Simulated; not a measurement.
Level of theory: DFT PBE, scalar-relativistic, plane waves, PAW. All cells share a 420 eV cutoff and Γ-centred k meshes spaced at most about 0.3 Å⁻¹ (about 0.25 or finer for metals, 2π included). Collinear spin in cells that started with moments and kept them past the coarse steps, no spin elsewhere.

Temperature and zero-point effects are left out. All come from trial cells, and lower structures may exist.

Task: Which of these relaxed structures of HfNbF3 is the lowest in energy?
1.

```
Hf Nb F
1.0
     4.39007    0.00000    0.00000
    -2.19503    3.80191    0.00000
     0.00000    0.00000    6.07975
Hf Nb F
1 1 3
Direct
  0.00000 0.00000 0.50000
  0.00000 0.00000 0.00000
  0.50000 0.00000 0.50000
  0.00000 0.50000 0.50000
  0.50000 0.50000 0.50000
```

2.

```
Hf Nb F
1.0
     4.33667    0.00000    0.00000
     0.00000    4.33667    0.00000
     0.00000    0.00000    4.33667
Hf Nb F
1 1 3
Cartesian
  0.0000 0.0000 0.0000
  2.1683 2.1683 2.1683
  2.1683 0.0000 0.0000
  0.0000 2.1683 0.0000
  0.0000 0.0000 2.1683
```

3.

```
Hf Nb F
1.0
     2.33990    1.35094    3.56968
    -2.33990    1.35094    3.56968
     0.00000   -2.70188    3.56968
Hf Nb F
1 1 3
Direct
  0.50000 0.50000 0.50000
  0.00000 0.00000 0.00000
  0.50000 0.50000 0.00000
  0.00000 0.50000 0.50000
  0.50000 0.00000 0.50000
```

4.

```
Hf Nb F
1.0
     2.95201    0.00000    0.00000
     0.00000    3.77080    3.33858
     0.00000   -3.77080    3.33858
Hf Nb F
1 1 3
Cartesian
  1.4760 0.0000 1.8335
  0.0000 0.0000 6.1166
  1.4760 2.1693 2.2576
  1.4760 -2.1693 2.2576
  0.0000 0.0000 3.5132
```

Result: 4. It has space group Amm2 (No. 38); the next, 3, with space group R-3m (No. 166), lies 0.48 eV/atom higher. Largest moments: 4 no spin, 3 no spin, 2 3.0 μB, 1 2.7 μB. Counting F atoms around Hf and Nb (those within 1.25 times the shortest such distance or 1.15 times the sum of covalent radii, 1.27 where that leaves under three; a plus sign parts nearer from farther groups), the lowest has Hf 4, Nb 4+1 and the next has Hf 6, Nb 6.

These runs have no spin–orbit coupling, which can matter for Hf. A magnetic state wasn't ruled out in cells without spin, among them Amm2. Another magnetic order may lie lower. Cells relaxed within their symmetry can be saddle points. Some types were kept out of the candidates beforehand, so the set may lack a known form.

Time and hardware: 4 of the runs behind this (PBE cell relaxation; inputs of 5 atoms) needed 2.8 to 7.6 min of wall time each, on one thread of Intel Xeon at 2.5 GHz (Skylake/Cascade Lake). Launch command: `dft run input.yaml --threads 1 --pin off --max-ram 2560MiB --backend cpu --events-out ev --progress --plain --runs-dir out`. The hosts were shared, and the program was a development build.
